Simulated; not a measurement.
System: LiF (rock salt type), 2 atoms in the cell.

```xyz
2
Lattice="0.0000 2.0350 2.0350 2.0350 0.0000 2.0350 2.0350 2.0350 0.0000" Properties=species:S:1:pos:R:3 pbc="T T T"
Li    0.0000    0.0000    0.0000
F     2.0350    2.0350    2.0350
```

The calculation used r²SCAN, all-electron LAPW, point nucleus.

k-mesh 6×6×6 Γ-centred; Fermi–Dirac smearing of 0.02 eV; no spin polarisation.

(1) How large is the gap on this mesh, is it direct, and where do the band edges lie (fractions of the reciprocal vectors of this cell)?

(2) List the levels near the gap at (0.000, 0.000, 0.000), (0.000, 0.000, 0.333), (0.000, 0.000, -0.500), (0.000, 0.167, 0.167), (0.000, 0.167, -0.167), in eV from the top of the valence band (v1 is the highest filled band, c1 the lowest empty one).

Results:

(1) 9.77 eV, direct at (0.000, 0.000, 0.000).

(2) 
```
                     k      v4     v3     v2     v1     c1     c2     c3
 (0.000, 0.000, 0.000)  -21.03   0.00   0.00   0.00   9.77  25.20  25.20
 (0.000, 0.000, 0.333)  -20.73  -1.89  -0.17  -0.17  11.52  17.99  20.81
(0.000, 0.000, -0.500)  -20.63  -2.43  -0.23  -0.23  11.69  17.61  20.06
 (0.000, 0.167, 0.167)  -20.89  -0.67  -0.25  -0.25  10.91  21.42  22.37
(0.000, 0.167, -0.167)  -20.79  -1.27  -0.57  -0.06  11.53  18.50  21.24
```

Semilocal functionals give gaps that mostly lie well below measured ones.
